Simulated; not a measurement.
Theory: DFT PBE, scalar-relativistic, plane waves, PAW, and for the lanthanide a 4f-in-core norm-conserving potential. Settings: cutoff 660 eV, Γ-centred meshes spaced at most about 0.3 Å⁻¹, and about 0.25 Å⁻¹ or finer for metals (2π included), Gaussian smearing. No spin polarisation.

Temperature and zero-point effects are left out.

Question: Which of these relaxed structures of PrZn is the lowest in energy?
A. Space group P-6m2 (No. 187), hexagonal, a = 3.680 Å, c = 4.696 Å. Pr has 6 Zn at 3.17 Å and 6 Pr at 3.68 Å; Zn has 6 Pr at 3.17 Å and 6 Zn at 3.68 Å.
B. Space group F-43m (No. 216), cubic, a = 6.705 Å. Pr is surrounded by 4 Zn at 2.90 Å; around Zn lie 4 Pr at 2.90 Å.
C. Space group Fm-3m (No. 225), cubic, a = 6.198 Å. Pr is surrounded by 6 Zn at 3.10 Å and 12 Pr at 4.38 Å; around Zn lie 6 Pr at 3.10 Å.

Answer: A. The next of these, C, lies 35 meV/atom higher. Forms: A tungsten carbide type, P-6m2; C rock salt type, Fm-3m; B zinc blende type, F-43m. Counting all near atoms (those within 1.25 times the shortest distance at each site; a plus sign parts nearer from farther groups): A has Pr 6+6, Zn 6+6; C has Pr 6, Zn 6; B has Pr 4, Zn 4. All come from invented guesses. The lowest form computed isn't among them: it has the caesium chloride type, space group Pm-3m (No. 221), 25.4 Å³/atom and lies 272 meV/atom below the best shown.

Cells relaxed within their symmetry can be saddle points. Some candidate types were left out of the draw beforehand, so a known form may be missing.

The lanthanide is trivalent by construction, without f bands, f moments or other valences.
